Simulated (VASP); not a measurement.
# KTaO₃: electric field gradients, by functional

KTaO₃, Pm-3m (no. 221), 5 atoms in the cell.

| Functional | Vzz of O (V/Å²) | Vzz of K (V/Å²) | Vzz of Ta (V/Å²) | Time (s) |
|---|---|---|---|---|
| PBE | 19.14 | 0.00 | 0.00 | 20 |
| HSE06 | 25.95 | 0.00 | 0.00 | 755 |
| PBE0 | 25.75 | 0.00 | 0.00 | 758 |
| B3LYP | 22.20 | 0.00 | 0.00 | 694 |

Limits: Spin-orbit coupling is left out, which can matter next to heavy atoms.

## Input of the first row

INCAR:
```
SYSTEM = KTaO3
GGA = PE
PREC = Accurate
ENCUT = 600
EDIFF = 1E-7
LREAL = .False.
LASPH = .True.
ALGO = Normal
NELM = 120
LWAVE = .False.
LCHARG = .False.
ISMEAR = 0
SIGMA = 0.02
KPAR = 4
LEFG = .True.
QUAD_EFG = 3170 58.5 -25.58
```

KPOINTS:
```
k-points
0
Gamma
  4 4 4
```

POSCAR:
```
KTaO3
1.0
    3.9883000000      0.0000000000      0.0000000000
    0.0000000000      3.9883000000      0.0000000000
    0.0000000000      0.0000000000      3.9883000000
Ta K O
1 1 3
Direct
    0.0000000000      0.0000000000      0.0000000000
    0.5000000000      0.5000000000      0.5000000000
    0.0000000000      0.0000000000      0.5000000000
    0.0000000000      0.5000000000      0.0000000000
    0.5000000000      0.0000000000      0.0000000000
```

Commands:
```
cat potpaw_PBE.64/Ta_pv/POTCAR potpaw_PBE.64/K_sv/POTCAR potpaw_PBE.64/O/POTCAR > POTCAR
mpirun -np 4 vasp_std > vasp.out
```

VASP 6.6.1 took 20 s on 4 cores (Intel Xeon Platinum 8259CL @ 2.50GHz (Skylake/Cascade Lake)), a shared host.
